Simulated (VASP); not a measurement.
# Settings for Ta₂N: self-consistent run

Ta₂N, P1 (no. 1), 3 atoms in the cell. PBE; PAW potentials Ta_pv, N (PBE set). VASP 6.6.1. The atoms are moved at random off their ideal places.

Wanted: energy within 1 meV/atom; forces within 0.005 eV/Å; pressure within 0.1 GPa.

POSCAR:
```
Ta2N
1.0
    3.1128615060      0.0000000000      0.0000000000
   -1.5564307530      2.6958171426      0.0000000000
    0.0000000000      0.0000000000      4.8698410000
Ta N
2 1
Direct
    0.3320340000      0.6669720000      0.2532670000
    0.6653780000      0.3353860000      0.7438190000
    0.0017410000      0.0013340000     -0.0024770000
```

## One numerical tag moved

| One numerical tag moved | Energy less reference (meV/atom) | Forces, largest deviation (eV/Å) | Pressure (GPa) | SCF iterations |
|---|---|---|---|---|
| default | 0.0 | 0.0000 | -0.87 | 15 |
| LASYNC = T | 0.0 | 0.0000 | -0.87 | 15 |
| DEPER = 0.05 | 0.0 | 0.0000 | -0.87 | 15 |
| LDIAG = F | 0.0 | 0.0000 | -0.87 | 14 |
| LMAXPAW = -1 | 23.6 | 0.0887 | -1.79 | 15 |
| LCORR = F | 0.0 | 0.0003 | -0.87 | 15 |
| RANDOM_GENERATOR = pcg_32 | 0.0 | 0.0000 | -0.87 | 15 |
| NDAV = 8 | 0.0 | 0.0000 | -0.87 | 15 |
| DEPER = 0.6 | 0.0 | 0.0001 | -0.87 | 16 |

Chosen: default.

## The input

INCAR:
```
ALGO = Normal ; EDIFF = 1E-7
ENCUT = 520 ; ISIF = 2
ISMEAR = 0 ; LASPH = True
LCHARG = False ; LREAL = False
LWAVE = False ; NELM = 100
PREC = Accurate ; SIGMA = 0.02
```

KPOINTS:
```
k-points
0
Gamma
  8 8 5
```

Commands:
```
cat potpaw_PBE.64/Ta_pv/POTCAR potpaw_PBE.64/N/POTCAR > POTCAR
mpirun -np 1 vasp_std > vasp.out
```

The chosen input took VASP 6.6.1 88 s on 1 core (Intel Xeon Platinum 8259CL @ 2.50GHz (Skylake/Cascade Lake)), a shared host.

## An input that fails: LMAXPAW = -1 without LASPH

It runs to its end, but against the unchanged starting input it is off by 23.6 meV/atom in the energy, 0.0887 eV/Å in the forces, 0.92 GPa in the pressure.

Changes against the starting input:
```
- LASPH = True
+ LASPH = False
+ LMAXPAW = -1
```
